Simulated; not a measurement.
# LaS (rocksalt): a single-point run

Wanted: a converged single-point run for LaS (rocksalt), and a check of what comes out. The structure is shown as the input types it.

Method: DFT r2SCAN, scalar-relativistic, plane waves, PAW.

2 further runs of the same task are left out: 1 that didn't finish, 1 set aside as unsound or not needed.

### 1 Starting point

Symmetry: Fm-3m, No. 225, cubic system. Conventional cell: a = 5.889 Å, b = 5.889 Å, c = 5.889 Å, α = 90.00°, β = 90.00°, γ = 90.00°. La (site symmetry m-3m) is surrounded by 6 S at 2.94 Å. S (site symmetry m-3m) is surrounded by 6 La at 2.94 Å.

As a file:

```cif
data_structure
_symmetry_space_group_name_H-M 'P 1'
_symmetry_Int_Tables_number 1
_cell_length_a 4.1639
_cell_length_b 4.1639
_cell_length_c 4.1639
_cell_angle_alpha 60.000
_cell_angle_beta 60.000
_cell_angle_gamma 60.000
_cell_volume 51.05
loop_
_atom_site_label
_atom_site_type_symbol
_atom_site_fract_x
_atom_site_fract_y
_atom_site_fract_z
_atom_site_occupancy
La1 La 0.50000 0.50000 0.50000 1
S1 S 0.00000 0.00000 0.00000 1
```

### 2 The calculation

File input.yaml:

```yaml
crystal:
  lattice:
    - [0.0, 2.944304826, 2.944304826]
    - [2.944304826, 0.0, 2.944304826]
    - [2.944304826, 2.944304826, 0.0]
  atoms:
    - { symbol: La, position: [0.5, 0.5, 0.5] }
    - { symbol: S, position: [0.0, 0.0, 0.0] }
basis:
  ecutwfc: 500
  ecutrho_ratio: 4
kpoints:
  mp_grid: { grid: [10, 10, 10] }
hamiltonian:
  xc: r2scan
scf:
  occupations: { method: gaussian, width: 0.05 }
  mixing: { algorithm: broyden, beta: 0.95, ndim: 1, preconditioner: none }
  max_iter: 75
output:
  forces: true
  stress: true
```

The run is started by

```bash
> dft run input.yaml --threads 4 --pin off --max-ram 7168MiB --backend cpu --events-out ev --progress --plain --runs-dir out
```

**Question.** How will this run end, and is anything wrong with its input?

This run ends as converged. That alone doesn't make the input a sound one.

Look at the input: scf.mixing.algorithm is broyden; scf.mixing.beta is 0.95; scf.mixing.ndim is 1; scf.mixing.preconditioner is none. The risk: mixing too aggressive. Here it converged all the same; such a setting changes the road, not the converged state. Several mixing settings were changed at once, so this run can't tell how much each is to blame.

Run again and compare: delete scf.mixing.algorithm, scf.mixing.beta, scf.mixing.ndim and scf.mixing.preconditioner (the default then holds).
